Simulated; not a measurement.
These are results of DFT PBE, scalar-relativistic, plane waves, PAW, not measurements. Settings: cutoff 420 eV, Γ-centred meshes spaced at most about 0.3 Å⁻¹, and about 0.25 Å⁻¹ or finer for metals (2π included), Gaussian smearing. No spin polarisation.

Each guess is relaxed in cell and atoms at zero pressure, on a coarse mesh first where it starts far from rest and then on a converged one. The steps can't lower the symmetry of the start, but it can rise. Energies are static (0 K, no zero-point motion).

Two unrelaxed guesses for GeBr5:

A.

```yaml
crystal:
  lattice:
    - [6.86757, 0.00000, 0.00000]
    - [-3.43379, 5.94749, 0.00000]
    - [0.00000, 0.00000, 5.96741]
  atoms:
    - { symbol: Ge, position: [0.00000, 0.00000, 0.50000] }
    - { symbol: Br, position: [0.00000, 0.34664, 0.00000] }
    - { symbol: Br, position: [0.65336, 0.65336, 0.00000] }
    - { symbol: Br, position: [0.34664, 0.00000, 0.00000] }
    - { symbol: Br, position: [0.66667, 0.33333, 0.50000] }
    - { symbol: Br, position: [0.33333, 0.66667, 0.50000] }
```

B.

```yaml
crystal:
  lattice:
    - [3.06963, 1.77225, 6.28179]
    - [-3.06963, 1.77225, 6.28179]
    - [0.00000, -3.54450, 6.28179]
  atoms:
    - { symbol: Ge, position: [0.00000, 0.00000, 0.00000] }
    - { symbol: Br, position: [0.58894, 0.58894, 0.58894] }
    - { symbol: Br, position: [0.41106, 0.41106, 0.41106] }
    - { symbol: Br, position: [0.50000, 0.50000, 0.00000] }
    - { symbol: Br, position: [0.00000, 0.50000, 0.50000] }
    - { symbol: Br, position: [0.50000, 0.00000, 0.50000] }
```

Task: Do they relax into the same structure? If not, which is lower?

Result: No. A ends lower, by 250 meV/atom. A: P-62m at 40.6 Å³/atom → P-62m at 42.6 Å³/atom; B: R-3m at 34.2 Å³/atom → R-3m at 50.2 Å³/atom. Counting Br atoms around Ge (those within 1.25 times the shortest such distance or 1.15 times the sum of covalent radii; the shortest distance is added where it is long for a bond), the end of A has Ge 6 and the end of B has Ge 6 from 3.1 Å. The end of B holds Br–Br pairs (shortest 2.32 Å); in the end of A the shortest Br–Br distance is 3.16 Å. End of A. Conventional cell: a = 9.667 Å, c = 3.158 Å. Ge is surrounded by 6 Br at 2.60 Å and 2 Ge at 3.16 Å; around Br on a site of symmetry -6 lie 2 Br at 3.16 Å; Br on a site of symmetry m2m has 2 Ge at 2.60 Å. End of B. Conventional cell: a = 6.161 Å, c = 27.497 Å. Around Ge lie 6 Br at 3.08 Å; Br on a site of symmetry 3m is surrounded by 1 Br at 2.32 Å and 3 Br at 3.86 Å; Br on a site of symmetry 2/m has 4 Br at 3.08 Å, 2 Ge at 3.08 Å and 2 Br at 3.86 Å.

Cells without such a test can be saddle points. Shaken at random and relaxed again, the end of A came back. No dispersion correction is applied, so the spacing and binding between layers, chains or molecules are poorly described (P-62m, R-3m), and this can change margins and order among such cells. In P-62m, R-3m an odd number of electrons in the primitive cell allows no gap without spin; a larger cell or a magnetic state could open one.
